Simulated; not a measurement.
Runs of the program on HgS. Symmetry: P-6m2, No. 187, hexagonal system. Conventional cell: a = 3.842 Å, b = 3.842 Å, c = 3.492 Å, α = 90.00°, β = 90.00°, γ = 120.00°. Hg (site symmetry -6m2) has 6 S at 2.82 Å as nearest neighbours. S (site symmetry -6m2) has 6 Hg at 2.82 Å as nearest neighbours. The cell was built by a generator and needn't be a form met in nature.

```tsv
task	level	cell	screening (1/Å)	share of exact exchange	points for each segment of the path	gap on the mesh (eV)	pressure (GPa)	relaxed volume (Å³/atom)
single point	B3LYP	as given	-	-	-	none	2.4	-
single point	HSE06 form with a typed share of exact exchange	as given	0.2	0.25	-	none	-2.3	-
relaxation of cell and atoms	HSE06	relaxed	-	-	-	none	0.0	(b)
relaxation of cell and atoms	HF	relaxed	-	-	-	none	0.0	23.54
relaxation of cell and atoms	PBEsol0	relaxed	-	-	-	none	0.0	20.79
band structure	HSE06	as given	-	-	4	none	-2.2	-
single point	HSE06 form with a typed share of exact exchange	as given	0.2	0.1	-	none	-1.0	-
single point	HSE06 form with a typed share of exact exchange	as given	0.2	0.05	-	none	(a)	-
```

Alike in all rows: potentials or basis built-in PAW; no spin polarisation; k mesh 4 × 4 × 4; cutoff (eV) 420; smearing fermi-dirac 0.05 eV; the mesh is coarse, so values aren't converged.

Fill in the values left out.

(a) -0.6; (b) 21.67.

Caveats: all runs use coarse meshes; the PAW data sets come from PBE, with cores solved anew for the run's functional, which leaves a small shift of forces and pressure; the thresholds are loose for stress (some runs); the plane-wave basis is chosen anew once the cell has moved, so the energies of steps on either side of that aren't comparable (some runs); spin-orbit coupling is left out, which moves the levels of the heavy elements (some runs).

A k mesh can miss the band edges, and the runs leave out spin-orbit coupling on Hg.

A gap of «none» marks a metal or a gap under the smearing width.

Cost: 8 timed runs behind this (inputs of 2 atoms) needed 8.9 to 52 s of wall time each (median 15 s), on 2 threads of AMD EPYC 7R13 (Zen 3) or Arm Neoverse V2, plus one NVIDIA H100 GPU for 7 of the runs. For example: B3LYP single point, 8.9 s on one NVIDIA H100 GPU, with 2 threads; HSE06 band structure, 18 s on one NVIDIA H100 GPU, with 2 threads; HSE06 cell relaxation, 24 s on one NVIDIA H100 GPU, with 2 threads; HF cell relaxation, 52 s on 2 threads. The times give a sense of scale, and aren't a controlled comparison. The hosts were shared, so the times are rough. The program was a development build.
